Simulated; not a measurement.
# The perfect (5,0) C nanotube, part 2 of 3

Aim: is the (5,0) C nanotube a metal or a semiconductor?

DFT PBE, plane waves, PAW; relaxation of a wire's period (the session's first sound run).

So far. Step 2 (Relaxing the period): The cell's length comes to 4.260 Å with spin left out.

## Step 3: Bands of the perfect wire

This step: DFT PBE, plane waves, PAW; bands of a perfect wire.

At the relaxed period the bands are computed along the axis; those that cross an energy going forward count the channels that a perfect wire would open there.

The input, input.yaml:

```yaml
crystal:
  lattice:
    - [10.714, 0.0, 0.0]
    - [0.0, 10.523, 0.0]
    - [0.0, 0.0, 4.2599508241]
  atoms:
    - { symbol: C, position: [0.34622009, 0.613965583, 0.001474065] }
    - { symbol: C, position: [0.34622009, 0.386034417, 0.001474065] }
    - { symbol: C, position: [0.558887791, 0.684744922, 0.001571302] }
    - { symbol: C, position: [0.558887791, 0.315255078, 0.001571302] }
    - { symbol: C, position: [0.689922547, 0.5, 0.001444424] }
    - { symbol: C, position: [0.34622009, 0.613965583, 0.331859268] }
    - { symbol: C, position: [0.34622009, 0.386034417, 0.331859268] }
    - { symbol: C, position: [0.558887791, 0.684744922, 0.331762032] }
    - { symbol: C, position: [0.558887791, 0.315255078, 0.331762032] }
    - { symbol: C, position: [0.689922547, 0.5, 0.33188891] }
    - { symbol: C, position: [0.310118069, 0.5, 0.501444424] }
    - { symbol: C, position: [0.441152825, 0.684744922, 0.501571302] }
    - { symbol: C, position: [0.441152825, 0.315255078, 0.501571302] }
    - { symbol: C, position: [0.653820526, 0.613965583, 0.501474065] }
    - { symbol: C, position: [0.653820526, 0.386034417, 0.501474065] }
    - { symbol: C, position: [0.310118069, 0.5, 0.83188891] }
    - { symbol: C, position: [0.441152825, 0.684744922, 0.831762032] }
    - { symbol: C, position: [0.441152825, 0.315255078, 0.831762032] }
    - { symbol: C, position: [0.653820526, 0.613965583, 0.831859268] }
    - { symbol: C, position: [0.653820526, 0.386034417, 0.831859268] }
kpoints:
  mp_grid: { grid: [1, 1, 19] }
  band_path: { path: ["Γ", Z], npoints: 90 }
scf:
  occupations: { method: fermi_dirac, width: 0.05 }
hamiltonian:
  xc: pbe
output:
  dos: { e_range: [-5, 4] }
  write_potential: true
  write_density: true
  volumetric_format: npy
```

The run is started by

```sh
$ dft run input.yaml --threads 4 --pin off --max-ram 16384MiB --backend cpu --events-out ev --progress --plain --runs-dir out
```

Numbers of over 12 decimals in the logs are rounded to 6 here.

The log of the run:

```text
[...]
Crystal: 20 atoms, lattice volume = 480.281 Å³
Basis set: ecut = 420 eV, 9351 PW (Γ)
Bands: 60, of which v1, the nominal top of the filled ones, is band 40 counted from 1 (39 counted from 0)
Symmetry: 8 space group operations
[...]
k-points: 10 of 19
[...]
SCF iter   1: F=—  HF=-5008.816181 eV  |F-HF|=—  |Δ(HF+E_count)|=         —  Δρ=5.57e-3  dr2=8.27e-2  ethr=1.77e-3  ⟨swp⟩=15.2  Hψ=4405  notcnv=0  defer=50
[...]
SCF iter   6: F=-5008.830176 eV  HF=-5008.830176 eV  |F-HF|=5.25e-8  |Δ(HF+E_count)|=   4.41e-7  Δρ=3.05e-6  dr2=4.07e-8  ethr=1.25e-10  ⟨swp⟩=19.7  Hψ=3522  notcnv=0
SCF 1 converged in 6 iterations: F = -5008.830176 eV  dr2 = 4.07e-8
[...]
NSCF: frozen V_eff on 91 k-points
WARN: The output density's exchange-correlation potential varies sharply where the density is thin. Do not read a vacuum level from v_tot or v_xc, or from such a field of the output density. On a cell that repeats whose density bears no net charge and no dipole along the vacuum's axis use v_es (v_loc + v_h of the components); under efield.dipole_correction with no amplitude use v_es + v_field, which holds any externa [...]
SCF converged after 6 iterations
Free energy (F): -5008.830176 eV
[...]
Internal energy: -5008.791371 eV  (E = F + TS)
E sigma→0 (E₀):  -5008.810774 eV
Entropy (-TS):   -0.038804 eV (-1.940 meV/atom)
Fermi energy:    -0.851018 eV
[...]
--- Band table (eV; the first three rows and the last of 10) ---
  k-point 0: bands = [... 36 lower, -1.7447, -1.3912, -1.3835, -0.7990, -0.7950, -0.3174, -0.2960, 1.4386, ... 16 higher]
  k-point 1: bands = [... 36 lower, -1.5736, -1.5689, -1.5428, -0.8251, -0.8213, -0.1361, -0.1178, 1.4468, ... 16 higher]
  k-point 2: bands = [... 36 lower, -1.9519, -1.9499, -1.1614, -0.9024, -0.8994, 0.2333, 0.2487, 1.4742, ... 16 higher]
  k-point 9: bands = [... 36 lower, -2.5925, -2.5875, -2.3636, -2.3591, 1.5540, 1.9246, 2.5303, 2.5437, ... 16 higher]
```

Run time: 29 s. Hardware: 4 threads of Arm Neoverse V1, shared host; peak memory 1.6 GiB.

Numbers from this step:

```yaml
energy_at_zero_smearing: -5008.8108 eV
band_gap: 0 eV
```

Electronic bands along the path, in eV, zero at the Fermi level:

| point | band 37 | band 38 | band 39 | band 40 | band 41 | band 42 | band 43 | band 44 |
| --- | --- | --- | --- | --- | --- | --- | --- | --- |
| Γ | -0.89 | -0.54 | -0.53 | 0.05 | 0.06 | 0.53 | 0.56 | 2.29 |
| halfway | -2.29 | -2.29 | -0.50 | -0.50 | 0.80 | 2.23 | 2.25 | 2.55 |
| Z | -1.63 | -1.63 | -1.62 | -1.62 | 2.59 | 2.59 | 3.51 | 3.51 |

Between Γ and Z the bands cross the Fermi level 3 times, so a perfect wire would conduct at least 3 G₀, with spin left out.

## Step 4: At a strained period, period over the relaxed period 0.96, k-mesh 1×1×15

This step: DFT PBE, plane waves, PAW; relaxation at a fixed period.

The period is set to 0.96 times the relaxed one and the atoms relax within it: strain changes bond lengths and angles, which shifts the bands against each other. Against the first PBE run of this kind, the mesh along the wire has 15 points against 19.

The cell differs from the one that the last finished run ended in (c 4.260 → 4.090 Å).

Changes to input.yaml since step 3:

```diff
@@ -4,3 +4,3 @@
     - [0.0, 10.523, 0.0]
-    - [0.0, 0.0, 4.2599508241]
+    - [0.0, 0.0, 4.0895527911]
   atoms:
@@ -27,3 +27,3 @@
 kpoints:
-  mp_grid: { grid: [1, 1, 19] }
+  mp_grid: { grid: [1, 1, 15] }
   band_path: { path: ["Γ", Z], npoints: 90 }
@@ -33,6 +33,6 @@
   xc: pbe
+relax:
+  max_steps: 40
+  f_tol: 0.02
 output:
-  dos: { e_range: [-5, 4] }
-  write_potential: true
-  write_density: true
-  volumetric_format: npy
+  stress: true
```

The log of the run:

```text
Warning: output.stress: scf.convergence.dr2_threshold = 1e-7 eV (the SCF's general default) is looser than the 2e-9 eV advised for a printed stress (1e-10 eV for each atom of the cell: 20). What an SCF threshold leaves in a stress goes as its square root, and in the free energy as the threshold itself, and one threshold admits the most on a small cell: [figures from the program's tests cut] Every solve of this run an [...]
[...]
Crystal: 20 atoms, lattice volume = 461.070 Å³
Basis set: ecut = 420 eV, 8977 PW (Γ), exchange–correlation on 144×144×60 points (8 copies of the dense FFT grid, shifted against one another)
Bands: 60, of which v1, the nominal top of the filled ones, is band 40 counted from 1 (39 counted from 0)
Symmetry: 8 space group operations
[...]
k-points: 8 of 15
[...]
SCF iter   1: F=—  HF=-5007.818231 eV  |F-HF|=—  |Δ(HF+E_count)|=         —  Δρ=6.70e-3  dr2=1.20e-1  ethr=1.77e-3  ⟨swp⟩=13.5  Hψ=3365  notcnv=0  defer=43
[...]
SCF iter   6: F=-5007.830662 eV  HF=-5007.830662 eV  |F-HF|=4.74e-8  |Δ(HF+E_count)|=   1.15e-6  Δρ=4.65e-6  dr2=1.61e-7  ethr=2.86e-9  ⟨swp⟩=2.1  Hψ=1489  notcnv=0
SCF 1 converged in 6 iterations: F = -5007.830662 eV  dr2 = 1.61e-7
[...]
relax step   1: F+E_penalty+E_count = -5007.83066155 eV  Δ(F+E_penalty+E_count) = +0.000e0 eV  max|allowed force component| = 7.763e-1 eV/Å  Δτ_max = 0.0000 Å  (6 SCF iters, dr2 threshold 1.00e-5 eV, accepted)
[...]
SCF iter   5: F=-5007.954078 eV  HF=-5007.954079 eV  |F-HF|=2.91e-7  |Δ(HF+E_count)|=   4.38e-6  Δρ=9.73e-6  dr2=8.22e-7  ethr=1.28e-8  ⟨swp⟩=4.0  Hψ=1442  notcnv=0
SCF 2 converged in 5 iterations: F = -5007.954078 eV  dr2 = 8.22e-7
[...]
relax step   2: F+E_penalty+E_count = -5007.95407836 eV  Δ(F+E_penalty+E_count) = -1.234e-1 eV  max|allowed force component| = 2.558e-1 eV/Å  Δτ_max = 0.0201 Å  (5 SCF iters, dr2 threshold 3.77e-5 eV, accepted)
SCF iter   1: F=—  HF=-5007.975857 eV  |F-HF|=—  |Δ(HF+E_count)|=         —  Δρ=2.38e-3  dr2=2.43e-2  ethr=2.96e-4  ⟨swp⟩=2.9  Hψ=998  notcnv=0  defer=106
[...]
SCF iter   5: F=-5007.969278 eV  HF=-5007.969278 eV  |F-HF|=4.36e-8  |Δ(HF+E_count)|=   1.09e-6  Δρ=4.82e-6  dr2=1.86e-7  ethr=2.79e-9  ⟨swp⟩=2.1  Hψ=1481  notcnv=0
SCF 3 converged in 5 iterations: F = -5007.969278 eV  dr2 = 1.86e-7
[...]
relax step   3: F+E_penalty+E_count = -5007.96927839 eV  Δ(F+E_penalty+E_count) = -1.520e-2 eV  max|allowed force component| = 1.280e-2 eV/Å  Δτ_max = 0.0107 Å  (5 SCF iters, dr2 threshold 4.09e-6 eV, accepted)
[...]
SCF iter   3: F=-5007.969278 eV  HF=-5007.969278 eV  |F-HF|=3.13e-9  |Δ(HF+E_count)|=  7.26e-10  Δρ=7.48e-7  dr2=5.92e-9  ethr=4.70e-11  ⟨swp⟩=2.5  Hψ=1465  notcnv=0
SCF 4 converged in 3 iterations: F = -5007.969278 eV  dr2 = 5.92e-9
relax step   4: F+E_penalty+E_count = -5007.96927847 eV  Δ(F+E_penalty+E_count) = -8.075e-8 eV  max|allowed force component| = 1.299e-2 eV/Å  Δτ_max = 0.0000 Å  (3 SCF iters, accepted)
[...]
the band table was solved once a step of the walk had ended and its energy, with any forces and stress, was formed, with the checks that follow a solve (3317 applications of the Hamiltonian). They found nothing against the state; the energy, forces and stress were not computed again (output.eigenvalues in the input reference)
[...]
SCF converged after 3 iterations
Free energy (F): -5007.969278 eV
[...]
Internal energy: -5007.933467 eV  (E = F + TS)
E sigma→0 (E₀):  -5007.951373 eV
Entropy (-TS):   -0.035811 eV (-1.791 meV/atom)
Fermi energy:    -0.896271 eV
[...]
--- Forces (eV/Å), atoms counted from 1 ---
  atom   1  C     -0.00280089    -0.00427102    -0.00475060
  atom   2  C     -0.00280089     0.00427102    -0.00475060
  atom   3  C      0.00231350     0.00279739     0.00456538
  atom   4  C      0.00231350    -0.00279739     0.00456538
  atom   5  C     -0.00580042     0.00000000    -0.01298928
  atom   6  C     -0.00280089    -0.00427102     0.00475060
  atom   7  C     -0.00280089     0.00427102     0.00475060
  atom   8  C      0.00231350     0.00279739    -0.00456538
  atom   9  C      0.00231350    -0.00279739    -0.00456538
  atom  10  C     -0.00580042     0.00000000     0.01298928
  atom  11  C      0.00580042     0.00000000    -0.01298928
  atom  12  C     -0.00231350     0.00279739     0.00456538
  atom  13  C     -0.00231350    -0.00279739     0.00456538
  atom  14  C      0.00280089    -0.00427102    -0.00475060
  atom  15  C      0.00280089     0.00427102    -0.00475060
  atom  16  C      0.00580042     0.00000000     0.01298928
  atom  17  C     -0.00231350     0.00279739    -0.00456538
  atom  18  C     -0.00231350    -0.00279739    -0.00456538
  atom  19  C      0.00280089    -0.00427102     0.00475060
  atom  20  C      0.00280089     0.00427102     0.00475060
  max |Σ_I F_I| component: 8.67e-19 eV/Å
--- Stress (GPa, compression-positive) ---
       -0.005071       0.000000       0.000000
        0.000000      -0.011004       0.000000
        0.000000       0.000000      13.762373
  P = ⅓ Tr σ = 4.5821 GPa (45.821 kbar)
--- Band table (eV; the first three rows and the last of 8) ---
  k-point 0: bands = [... 36 lower, -1.7166, -0.9404, -0.9382, -0.8291, -0.8188, -0.3618, -0.3307, 1.9317, ... 16 higher]
  k-point 1: bands = [... 36 lower, -1.2859, -1.2414, -1.2410, -0.9688, -0.9673, 0.0403, 0.0607, 1.9206, ... 16 higher]
  k-point 2: bands = [... 36 lower, -1.8386, -1.8371, -1.0616, -1.0578, -0.7666, 0.5814, 0.6006, 1.9031, ... 16 higher]
  k-point 7: bands = [... 36 lower, -2.6475, -2.6425, -2.3428, -2.3385, 1.5725, 2.0639, 2.6584, 2.6717, ... 16 higher]
--- Relaxed structure (4 steps of the walk, 4 accepted, 0 SCFs on fresh bases) ---
  F+E_penalty+E_count = -5007.96927847 eV   max|allowed force component| = 1.299e-2 eV/Å
  atoms:
    - { symbol: C, position: [0.344116, 0.615578, -0.000178098] }
    - { symbol: C, position: [0.344116, 0.384422, -0.000178098] }
    - { symbol: C, position: [0.559727, 0.687473, -8.156434092510194e-5] }
    - { symbol: C, position: [0.559727, 0.312527, -8.156434092510185e-5] }
    - { symbol: C, position: [0.692415, 0.500000, -0.000224825] }
    - { symbol: C, position: [0.344116, 0.615578, 0.333511] }
    - { symbol: C, position: [0.344116, 0.384422, 0.333511] }
    - { symbol: C, position: [0.559727, 0.687473, 0.333415] }
    - { symbol: C, position: [0.559727, 0.312527, 0.333415] }
    - { symbol: C, position: [0.692415, 0.500000, 0.333558] }
    - { symbol: C, position: [0.307626, 0.500000, 0.499775] }
    - { symbol: C, position: [0.440314, 0.687473, 0.499918] }
    - { symbol: C, position: [0.440314, 0.312527, 0.499918] }
    - { symbol: C, position: [0.655924, 0.615578, 0.499822] }
    - { symbol: C, position: [0.655924, 0.384422, 0.499822] }
    - { symbol: C, position: [0.307626, 0.500000, 0.833558] }
    - { symbol: C, position: [0.440314, 0.687473, 0.833415] }
    - { symbol: C, position: [0.440314, 0.312527, 0.833415] }
    - { symbol: C, position: [0.655924, 0.615578, 0.833511] }
    - { symbol: C, position: [0.655924, 0.384422, 0.833511] }
```

Wall time 33 s (4 threads); peak memory 1.6 GiB.

Relaxation path:

```
step  energy less that of the first step (eV)  largest force component (eV/Å)
   1                                   0.0000                          0.7763
   2                                  -0.1234                          0.2558
   3                                  -0.1386                          0.0128
   4                                  -0.1386                          0.0130
```

The run keeps the 8 symmetry operations that it works with, so distortions that break them were not tested.

The atoms that moved most (Å):

```
atom      dx      dy      dz  length
 C12  -0.009   0.029  -0.007   0.031
  C3   0.009   0.029  -0.007   0.031
 C13  -0.009  -0.029  -0.007   0.031
  C4   0.009  -0.029  -0.007   0.031
 C17  -0.009   0.029   0.007   0.031
  C8   0.009   0.029   0.007   0.031
 C18  -0.009  -0.029   0.007   0.031
  C9   0.009  -0.029   0.007   0.031
```

The relaxed structure:

```xyz
20
Lattice="10.7140 0.0000 0.0000 0.0000 10.5230 0.0000 0.0000 0.0000 4.0896" Properties=species:S:1:pos:R:3
C     3.6869    6.4777   -0.0007
C     3.6869    4.0453   -0.0007
C     5.9969    7.2343   -0.0003
C     5.9969    3.2887   -0.0003
C     7.4185    5.2615   -0.0009
C     3.6869    6.4777    1.3639
C     3.6869    4.0453    1.3639
C     5.9969    7.2343    1.3635
C     5.9969    3.2887    1.3635
C     7.4185    5.2615    1.3641
C     3.2959    5.2615    2.0439
C     4.7175    7.2343    2.0444
C     4.7175    3.2887    2.0444
C     7.0276    6.4777    2.0440
C     7.0276    4.0453    2.0440
C     3.2959    5.2615    3.4089
C     4.7175    7.2343    3.4083
C     4.7175    3.2887    3.4083
C     7.0276    6.4777    3.4087
C     7.0276    4.0453    3.4087
```

Numbers from this step:

```
energy at zero smearing : -5007.9514 eV
```

The electronic bands at the labelled points (eV, zero at the Fermi level):

| point | band 37 | band 38 | band 39 | band 40 | band 41 | band 42 | band 43 | band 44 |
| --- | --- | --- | --- | --- | --- | --- | --- | --- |
| Γ | -0.82 | -0.04 | -0.04 | 0.07 | 0.08 | 0.53 | 0.57 | 2.83 |
| halfway | -1.99 | -1.99 | -0.48 | -0.48 | 0.96 | 2.39 | 2.41 | 2.86 |
| Z | -1.60 | -1.60 | -1.60 | -1.60 | 2.71 | 2.71 | 3.72 | 3.72 |

Bands cross the Fermi level, as under PBE at the relaxed period.

## Step 5: At a strained period, period over the relaxed period 0.98, k-mesh 1×1×15

The period is set to 0.98 times the relaxed one and the atoms relax within it: strain changes bond lengths and angles, which shifts the bands against each other. Against the first PBE run of this kind, the mesh along the wire has 15 points against 19.

The cell differs from the one that the last finished run ended in (c 4.090 → 4.175 Å).

Changes to input.yaml since step 4:

```diff
@@ -4,3 +4,3 @@
     - [0.0, 10.523, 0.0]
-    - [0.0, 0.0, 4.0895527911]
+    - [0.0, 0.0, 4.1747518076]
   atoms:
```

The log of the run:

```text
[...]
Crystal: 20 atoms, lattice volume = 470.676 Å³
Basis set: ecut = 420 eV, 9145 PW (Γ), exchange–correlation on 144×144×60 points (8 copies of the dense FFT grid, shifted against one another)
Bands: 60, of which v1, the nominal top of the filled ones, is band 40 counted from 1 (39 counted from 0)
Symmetry: 8 space group operations
[...]
- { symbol: C, position: [0.345610, 0.614588, 0.332859] }
    - { symbol: C, position: [0.345610, 0.385412, 0.332859] }
    - { symbol: C, position: [0.559225, 0.686075, 0.332689] }
[...]
- { symbol: C, position: [0.440816, 0.686075, 0.832689] }
    - { symbol: C, position: [0.440816, 0.313925, 0.832689] }
    - { symbol: C, position: [0.654430, 0.614588, 0.832859] }
    - { symbol: C, position: [0.654430, 0.385412, 0.832859] }
[key lines of the parts left out:]
SCF converged after 5 iterations
Free energy (F): -5008.608918 eV
Fermi energy:    -0.874231 eV
P = ⅓ Tr σ = 2.3891 GPa (23.891 kbar)
```

Elapsed: 34 s, on 4 threads; peak memory 1.7 GiB.

Step by step:

```
step  energy less that of the first step (eV)  largest force component (eV/Å)
   1                                   0.0000                          0.4188
   2                                  -0.0250                          0.1886
   3                                  -0.0285                          0.0315
   4                                  -0.0286                          0.0194
```

The run keeps the 8 symmetry operations that it works with, so distortions that break them were not tested.

The atoms that moved most (Å):

| atom | dx | dy | dz | length |
| --- | --- | --- | --- | --- |
| C12 | -0.004 | 0.014 | -0.004 | 0.015 |
| C3 | 0.004 | 0.014 | -0.004 | 0.015 |
| C13 | -0.004 | -0.014 | -0.004 | 0.015 |
| C4 | 0.004 | -0.014 | -0.004 | 0.015 |
| C17 | -0.004 | 0.014 | 0.004 | 0.015 |
| C8 | 0.004 | 0.014 | 0.004 | 0.015 |
| C18 | -0.004 | -0.014 | 0.004 | 0.015 |
| C9 | 0.004 | -0.014 | 0.004 | 0.015 |

The relaxed structure:

```
C
1.0
    10.71400    0.00000    0.00000
     0.00000   10.52300    0.00000
     0.00000    0.00000    4.17475
C
20
Direct
  0.34561 0.61459 0.00047
  0.34561 0.38541 0.00047
  0.55922 0.68608 0.00064
  0.55922 0.31392 0.00064
  0.69046 0.50000 0.00039
  0.34561 0.61459 0.33286
  0.34561 0.38541 0.33286
  0.55922 0.68608 0.33269
  0.55922 0.31392 0.33269
  0.69046 0.50000 0.33294
  0.30958 0.50000 0.50039
  0.44082 0.68608 0.50064
  0.44082 0.31392 0.50064
  0.65443 0.61459 0.50047
  0.65443 0.38541 0.50047
  0.30958 0.50000 0.83294
  0.44082 0.68608 0.83269
  0.44082 0.31392 0.83269
  0.65443 0.61459 0.83286
  0.65443 0.38541 0.83286
```

Bands cross the Fermi level, as under PBE at the relaxed period.

## Step 6: At a strained period, period over the relaxed period 1.02, k-mesh 1×1×14

The period is set to 1.02 times the relaxed one and the atoms relax within it: strain changes bond lengths and angles, which shifts the bands against each other. Against the first PBE run of this kind, the mesh along the wire has 14 points against 19.

The cell differs from the one that the last finished run ended in (c 4.175 → 4.345 Å).

Changes to input.yaml since step 5:

```diff
@@ -4,3 +4,3 @@
     - [0.0, 10.523, 0.0]
-    - [0.0, 0.0, 4.1747518076]
+    - [0.0, 0.0, 4.3451498406]
   atoms:
@@ -27,3 +27,3 @@
 kpoints:
-  mp_grid: { grid: [1, 1, 15] }
+  mp_grid: { grid: [1, 1, 14] }
   band_path: { path: ["Γ", Z], npoints: 90 }
```

The log of the run:

```text
[...]
Crystal: 20 atoms, lattice volume = 489.887 Å³
Basis set: ecut = 420 eV, 9551 PW (Γ), exchange–correlation on 144×144×60 points (8 copies of the dense FFT grid, shifted against one another)
Bands: 60, of which v1, the nominal top of the filled ones, is band 40 counted from 1 (39 counted from 0)
Symmetry: 8 space group operations
[...]
- { symbol: C, position: [0.346987, 0.613394, 0.331154] }
    - { symbol: C, position: [0.346987, 0.386606, 0.331154] }
    - { symbol: C, position: [0.558589, 0.683799, 0.331038] }
[...]
- { symbol: C, position: [0.441452, 0.683799, 0.831038] }
    - { symbol: C, position: [0.441452, 0.316201, 0.831038] }
    - { symbol: C, position: [0.653053, 0.613394, 0.831154] }
    - { symbol: C, position: [0.653053, 0.386606, 0.831154] }
[key lines of the parts left out:]
SCF converged after 3 iterations
Free energy (F): -5008.630039 eV
Fermi energy:    -0.842387 eV
P = ⅓ Tr σ = -2.1578 GPa (-21.578 kbar)
```

Run time: 37 s. Hardware: 4 threads; peak memory 1.7 GiB.

Step by step:

| step | energy less that of the first step (eV) | largest force component (eV/Å) |
| --- | --- | --- |
| 1 | 0.0000 | 0.2663 |
| 2 | -0.0177 | 0.1083 |
| 3 | -0.0193 | 0.0164 |
| 4 | -0.0193 | 0.0163 |

The run keeps the 8 symmetry operations that it works with, so distortions that break them were not tested.

The atoms that moved most (Å):

```csv
atom,dx,dy,dz,length
C8,-0.003,-0.010,-0.003,0.011
C9,-0.003,0.010,-0.003,0.011
C18,0.003,0.010,-0.003,0.011
C17,0.003,-0.010,-0.003,0.011
C3,-0.003,-0.010,0.003,0.011
C4,-0.003,0.010,0.003,0.011
C12,0.003,-0.010,0.003,0.011
C13,0.003,0.010,0.003,0.011
```

The relaxed structure:

```xyz
20
Lattice="10.7140 0.0000 0.0000 0.0000 10.5230 0.0000 0.0000 0.0000 4.3451" Properties=species:S:1:pos:R:3
C     3.7176    6.4547    0.0095
C     3.7176    4.0683    0.0095
C     5.9847    7.1956    0.0100
C     5.9847    3.3274    0.0100
C     7.3818    5.2615    0.0093
C     3.7176    6.4547    1.4389
C     3.7176    4.0683    1.4389
C     5.9847    7.1956    1.4384
C     5.9847    3.3274    1.4384
C     7.3818    5.2615    1.4391
C     3.3326    5.2615    2.1819
C     4.7297    7.1956    2.1825
C     4.7297    3.3274    2.1825
C     6.9968    6.4547    2.1820
C     6.9968    4.0683    2.1820
C     3.3326    5.2615    3.6117
C     4.7297    7.1956    3.6110
C     4.7297    3.3274    3.6110
C     6.9968    6.4547    3.6115
C     6.9968    4.0683    3.6115
```

Bands cross the Fermi level, as under PBE at the relaxed period.

(Part 2 of 3 ends here.)

[Logs are printed without paths, hosts, clocks, repeated set-up lines and the standing remarks that a program may print on its own settings, such as how far it seeks lower states.]

[Hosts, paths, dates, database ids (printed as entryN), source tags and the programs' standing remarks are cut or masked in the printed files.]
